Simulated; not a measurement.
Theory: DFT PBE, scalar-relativistic, plane waves, PAW. Cutoff 420 eV, Γ-centred meshes of about 0.25 Å⁻¹ or finer for metals and 0.3 Å⁻¹ for insulators (2π included), Gaussian smearing. No spin polarisation.

All energies are static (0 K, no zero-point motion).

Two forms of Sc4SiS2 were relaxed alike.

A.

Space group P2/m (No. 10). a = 6.302 Å, b = 3.679 Å, c = 6.491 Å, α = 90.00°, β = 109.02°, γ = 90.00°
| atom | site | symmetry | x | y | z |
| --- | --- | --- | --- | --- | --- |
| Sc | 2n | m | 0.7506 | 0.5000 | 0.7539 |
| Sc | 2m | m | 0.2495 | 0.0000 | 0.7531 |
| Si | 1g | 2/m | 0.5000 | 0.0000 | 0.5000 |
| S | 1a | 2/m | 0.0000 | 0.0000 | 0.0000 |
| S | 1e | 2/m | 0.5000 | 0.5000 | 0.0000 |

B.

Space group Cmmm (No. 65). a = 7.325 Å, b = 10.432 Å, c = 3.721 Å, α = 90.00°, β = 90.00°, γ = 90.00°
```tsv
atom	site	symmetry	x	y	z
Sc	4i	m2m	0.5000	0.7484	0.0000
Sc	4h	2mm	0.2535	0.0000	0.5000
Si	2a	mmm	0.0000	0.0000	0.0000
S	4f	..2/m	0.2500	0.7500	0.5000
```

Question: Which arrangement of the elements on these sites is preferred, and by what margin?

Answer: They are level within the accuracy (2 meV/atom apart, with B the lower in these runs). The two share one framework of sites and differ in which element sits where. A has space group P2/m (No. 10), 20.3 Å³/atom and no gap on its mesh; B has space group Cmmm (No. 65), 20.3 Å³/atom and no gap. Counting S or Si atoms around Sc (for each partner element, those within 1.25 times its shortest distance or 1.15 times the sum of covalent radii, where it is the nearest in units of that sum or under 1.3; a slash parts the counts of unlike sites), A and B both have Sc 4/5. In A, around Sc on its first site lie 3 S at 2.59–2.60 Å and 2 Si at 2.63 Å; around Si lie 6 Sc at 2.62–2.63 Å; around S on its first site lie 6 Sc at 2.59–2.60 Å; 2 more sites not described. In B, Sc on a site of symmetry m2m is surrounded by 1 Si at 2.59 Å and 4 S at 2.61 Å; around Si lie 6 Sc at 2.59–2.63 Å; around S lie 6 Sc at 2.61 Å; 1 more site not described. Both come from trial cells of a structure search.

For metals, differences of a few meV/atom aren't resolved. Trial moments fell under 0.15 μB along the way in P2/m and Cmmm; another start might hold them. With atoms moved at random, B came back. A had no clear such test and can be a saddle point.

Wall time of the runs, where recorded: PBE single point (2 runs, 7 atoms), 87 s to 2.7 min each on one thread; PBE cell relaxation (2 runs, 7 atoms), 6.5 to 6.8 min each on one thread; PBE phonon run, 24 min on 3 threads. They ran on AMD EPYC (Zen 3). Launch command of the longest: `dft run input.yaml --threads 3 --pin off --max-ram 7680MiB --backend cpu --events-out ev --progress --plain --runs-dir out`. Each time covers all that its run computed. The hosts were shared with other jobs. The program was a development build.
